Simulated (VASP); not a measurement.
Na2B:

```
CELL_PARAMETERS angstrom
4.07812 0.00000 0.00000
0.00000 4.07812 0.00000
0.00000 0.00000 2.68648
ATOMIC_POSITIONS crystal
Na 0.00000 0.50000 0.50000
Na 0.50000 0.00000 0.50000
B 0.00000 0.00000 0.00000
```

The cell was built by a generator and needn't be a form met in nature.

* Program: VASP 6.6.1
* Task: relaxation of cell and atoms
* Functional: PBE
* Potentials or basis: VASP PAW PBE potentials, release 64 (Na_pv, B)
* Cutoff: 600 eV
* k mesh: 7 × 7 × 10
* Occupations: methfessel-paxton, width 0.1 eV
* Spin: no spin polarisation

At the start: pressure 19.8 GPa; volume 14.89 Å³/atom.

Problem. Where does the relaxation end?

Solution. Over 11 steps the energy falls by 355.8 meV/atom and the volume is 21.59 Å³/atom (+44.9 %); space group P4/mmm (No. 123, to 0.05 Å).

The path:
| step | energy change (eV) | largest force (eV/Å) | pressure (GPa) | volume (Å³) |
| --- | --- | --- | --- | --- |
| 1 | 0.0000 | 0.0000 | 19.79 | 44.68 |
| 2 | -0.9054 | 0.0000 | 4.05 | 57.64 |
| 3 | -1.0056 | 0.0000 | 0.99 | 63.42 |
| 4 | -1.0168 | 0.0000 | -0.22 | 66.41 |
| 5 | -1.0166 | 0.0000 | -0.46 | 66.91 |
| 6 | -1.0369 | 0.0000 | -0.45 | 66.68 |
| 7 | -1.0620 | 0.0000 | -0.48 | 66.14 |
| 8 | -1.0207 | 0.0000 | -0.23 | 64.72 |
| 9 | -1.0652 | 0.0000 | -0.46 | 65.93 |
| 10 | -1.0656 | 0.0000 | -0.46 | 65.84 |
| 11 | -1.0673 | 0.0000 | 0.01 | 64.76 |

Final structure:
```yaml
crystal:
  lattice:
    - [4.86570, 0.00000, 0.00000]
    - [0.00000, 4.86570, 0.00000]
    - [0.00000, 0.00000, 2.73539]
  atoms:
    - { symbol: Na, position: [0.00000, 0.50000, 0.50000] }
    - { symbol: Na, position: [0.50000, 0.00000, 0.50000] }
    - { symbol: B, position: [0.00000, 0.00000, 0.00000] }
```

Caveat: the volume moved by over 15 % at a fixed basis, so the end points are rough.

The PBE cell relaxation behind this (3 atoms in its input) took 2.8 min of wall time on one MPI rank of Intel Xeon Platinum 8375C (Ice Lake). Command: `mpirun -np 1 vasp_std > vasp.out`. The host was shared with other jobs, which can slow a run.
